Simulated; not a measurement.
# Run, BaAg2GeSe4

The input, for the program (plane waves, PAW):

```yaml
crystal:
  lattice:
    - [-3.563992, 3.756332, 4.176123]
    - [3.563992, -3.756332, 4.176123]
    - [3.563992, 3.756332, -4.176123]
  atoms:
    - { symbol: Ba, position: [0.0, 0.0, 0.0] }
    - { symbol: Ge, position: [0.5, 0.5, 0.0] }
    - { symbol: Ag, position: [0.69269, 0.19269, 0.5] }
    - { symbol: Ag, position: [0.30731, 0.80731, 0.5] }
    - { symbol: Se, position: [0.52386, 0.53313, 0.40103] }
    - { symbol: Se, position: [0.1321, 0.12283, 0.59897] }
    - { symbol: Se, position: [0.47614, 0.87717, 0.00927] }
    - { symbol: Se, position: [0.8679, 0.46687, 0.99073] }
  symmetry: { tolerance: 0.0003 }
kpoints:
  mp_grid: { grid: [5, 5, 5], shift: [0, 0, 0] }
  band_path:
    path:
      - [0.0, 0.0, 0.0]
      - [0.5, 0.5, -0.5]
      - [0.43208195, 0.56791805, -0.43208195]
      - [-0.43208195, 0.43208195, 0.43208195]
      - [0.0, 0.0, 0.0]
      - [0.4522653, -0.4522653, 0.4522653]
      - [0.5477347, 0.4522653, -0.4522653]
      - [0.5, 0.5, -0.5]
      - [0.0, 0.0, 0.0]
      - [0.0, 0.5, 0.0]
      - [0.25, 0.25, 0.25]
    npoints: 6
magnetization:
  spin_polarized: false
scf:
  occupations: { method: fermi_dirac, width: 0.0103 }
  lower_state_search: "off"
  max_iter: 200
hamiltonian:
  pseudopotentials: { kind: paw }
  xc: pbe
total_charge: -2
basis:
  ecutwfc: 420
  fft_grid_basis: typed
output:
  forces: true
  stress: true
  eigenvalues: true
  bader: true
  populations: true
  elf: true
  write_potential: true
  volumetric_format: npy
  dos:
    e_range: [-12, 8]
    de: 0.05
    projected: { site_lists: { Ag: [Ag], Ba: [Ba], Ge: [Ge], Se: [Se] } }
checkpoint:
  read: saved_state
```

The saved state is an earlier solution for the same cell, perhaps on another mesh. 

Excerpt of what it printed:

```
Pseudopotentials: kind: paw
Pseudopotential: Ba, paw, valence charge 10, recommended cutoff 420 eV (normal), Ba.paw
Pseudopotential: Ge, paw, valence charge 14, recommended cutoff 420 eV (normal), Ge.paw
Pseudopotential: Ag, paw, valence charge 19, recommended cutoff 420 eV (normal), Ag.paw
Pseudopotential: Se, paw, valence charge 16, recommended cutoff 420 eV (normal), Se.paw
Functional definition: PBE
  exchange = pbe_x(kappa = kappa, mu = beta*pi^2/3)
  correlation = pbe_c(beta = beta)
Crystal: 8 atoms, lattice volume = 223.632 Å³
Basis set: ecut = 420 eV, 4351 PW (Γ), exchange–correlation on 90×90×90 points (8 copies of the dense FFT grid, shifted against one another)
Bands: 77, of which v1, the nominal top of the filled ones, is band 64 counted from 1 (63 counted from 0)
Symmetry: 4 space group operations
Space group: I222 (ITA 23), of the structure as read, at distance tolerance 1.8e-3 Å
k-points: 27 of 125 (time reversal used)
Initial density: read from a saved state, or passed on in memory by an earlier SCF of this step, an earlier step, the calling program or the single point that the run made first
Functional: x = pbe(κ = 0.804, μ = 0.2195), c = pbe(β = 0.0667)
SCF iter   1: F=—  Δρ=2.87e-3  dr2=1.66e-3
SCF iter   2: F=—  Δρ=1.49e-3  dr2=4.96e-4
SCF iter   3: F=—  Δρ=9.41e-5  dr2=1.88e-5
SCF iter   4: F=—  Δρ=4.65e-5  dr2=4.31e-6
SCF iter   5: F=—  Δρ=1.37e-5  dr2=6.56e-7
SCF iter   6: F=-47289.5314 eV  Δρ=4.01e-6  dr2=9.01e-8
Free energy (F): -47289.5314 eV
Harris-Foulkes:  -47289.5314 eV  (|F-HF|=3.32e-8)
Internal energy: -47289.5314 eV  (E = F + TS)
E sigma→0 (E₀):  -47289.5314 eV
Fermi energy:    9.6538 eV
--- Per-component energies (eV) ---
  E_band       = -2479.1979
  E_kinetic    = 1834.7156
  E_local      = -20310.4393  (includes V_loc(G=0)·N_el)
  E_nonlocal   = -1749.2289
  E_hartree    = 9559.3184
  E_xc         = -1049.3079
  E_vxc        = -1087.0405  (∫ρ·V_xc dr)
  E_paw        = -22690.4072  (= ΣΔE_a)
  E_vpaw       = -285.8538  (= ΣTr[D̂ρ^β])
  E_aug_tail   = -0.0015  (compensation charges beyond the density's cutoff)
  E_ewald      = -12884.1807
  E_smearing   =  0.0000  (= −TS)
  E_deformation_potential = -27.8876  (in the stress; not in F)
--- Forces (eV/Å), atoms counted from 1 ---
  atom   1  Ba     0.0000     0.0000     0.0000
  atom   2  Ge     0.0000     0.0000     0.0000
  atom   3  Ag     0.0000     0.0000    -0.1397
  atom   4  Ag     0.0000     0.0000     0.1397
  atom   5  Se     0.5700     0.7455    -0.6198
  atom   6  Se    -0.5700    -0.7455    -0.6198
  atom   7  Se     0.5700    -0.7455     0.6198
  atom   8  Se    -0.5700     0.7455     0.6198
--- Stress (GPa, compression-positive) ---
        1.4355       0.0000       0.0000
        0.0000       0.9329       0.0000
        0.0000       0.0000       0.0025
  P = ⅓ Tr σ = 0.7903 GPa (7.903 kbar)
--- Löwdin populations: 8 sites ---
  site symbol       q [e]
     0     Ba      8.4209
     1     Ge     13.9903
     2     Ag     18.6467
     3     Ag     18.6467
     4     Se     16.8599
     5     Se     16.8599
     6     Se     16.8599
     7     Se     16.8599
  spilling = 0.0067 (of n_electrons = 128.0000)
--- Bader charges: 8 sites ---
  site symbol  charge [e]  shift [e]
     0     Ba      1.2857     0.0000
     1     Ge      0.5701     0.0013
     2     Ag      0.0522     0.0017
     3     Ag      0.0522     0.0017
     4     Se     -0.9901     0.0012
     5     Se     -0.9900     0.0012
     6     Se     -0.9901     0.0012
     7     Se     -0.9901     0.0012
```

Absolute energies hang on the potentials; compare differences alone.

Origin: a known structure type with other elements, at an estimated volume, so it need not be a known compound. Caveats: charged cell with a uniform background.

Timing: the run behind this (8 atoms in its input) needed 2.6 min of wall time on one thread (processor not recorded). The program was a development build.
